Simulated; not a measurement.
# Where the states of TlF lie

```
Tl F
1.0
     4.45990    0.00000    0.00000
    -2.22995    3.86239    0.00000
     0.00000    0.00000    6.76911
Tl F
2 2
Cartesian
  0.0000 2.5749 -0.0461
  2.2300 1.2875 3.3385
  0.0000 2.5749 2.5913
  2.2300 1.2875 5.9758
```

The structure comes from a relaxation in the same program, started in the wurtzite type, and has space group P6_3mc. Whether it is a known phase or the ground state wasn't checked.

No spin–orbit coupling, which matters for the heavy atoms here.

The calculation used DFT, PBE, all-electron LAPW, scalar-relativistic.

Sampling and basis: a Γ-centred 10×10×6 k mesh, Fermi–Dirac smearing of 0.08 eV, basis error target 1 meV/atom, no spin polarisation.

States per eV and cell, averaged over 0.4 eV, from -4.2 to 4.0 eV, with energies (bin centres) from the valence-band top; empty bins are left out. The partial columns, the largest 5 alone, are projections on Löwdin-orthogonalised atomic shells (those that the program's projection atoms carry: the occupied ones and, for some elements, an empty d or f shell; other empty shells have no column), summed over atoms of an element. Weights on diffuse s and p shells depend on that basis and aren't pure angular character.

| E (eV) | total | F 2p | Tl 6s | Tl 6p | F 2s | Tl 5d |
| --- | --- | --- | --- | --- | --- | --- |
| -4.1 | 6.60 | 2.50 | 3.81 | 0.23 | 0.03 | 0.02 |
| -3.7 | 3.40 | 1.04 | 2.07 | 0.23 | 0.05 | 0.01 |
| -2.5 | 1.98 | 1.66 | 0.01 | 0.30 | 0.00 | 0.01 |
| -2.1 | 15.99 | 14.55 | 0.04 | 1.18 | 0.00 | 0.15 |
| -1.7 | 2.22 | 2.11 | 0.01 | 0.06 | 0.00 | 0.03 |
| -1.3 | 0.82 | 0.62 | 0.12 | 0.06 | 0.01 | 0.01 |
| -0.9 | 1.75 | 1.12 | 0.45 | 0.15 | 0.02 | 0.01 |
| -0.5 | 3.32 | 1.93 | 1.12 | 0.22 | 0.03 | 0.00 |
| -0.1 | 3.91 | 2.19 | 1.59 | 0.09 | 0.01 | 0.00 |
| 3.5 | 0.69 | 0.05 | 0.01 | 0.59 | 0.03 | 0.00 |
| 3.9 | 3.41 | 0.28 | 0.12 | 2.83 | 0.11 | 0.00 |

Q: Which of the resolved shells contributes most in the top eV of the valence band?

A: F 2p, with 58 % of all states there; Tl 6s follows with 36 %.

Q: Where is the centre of the filled Tl 5d states between -12 eV and the top of the filled states?

A: -8.99 eV from the valence-band top.

The run behind this (4 atoms in its input) took 3 min of wall time on one thread (processor not recorded). The program was a development build.
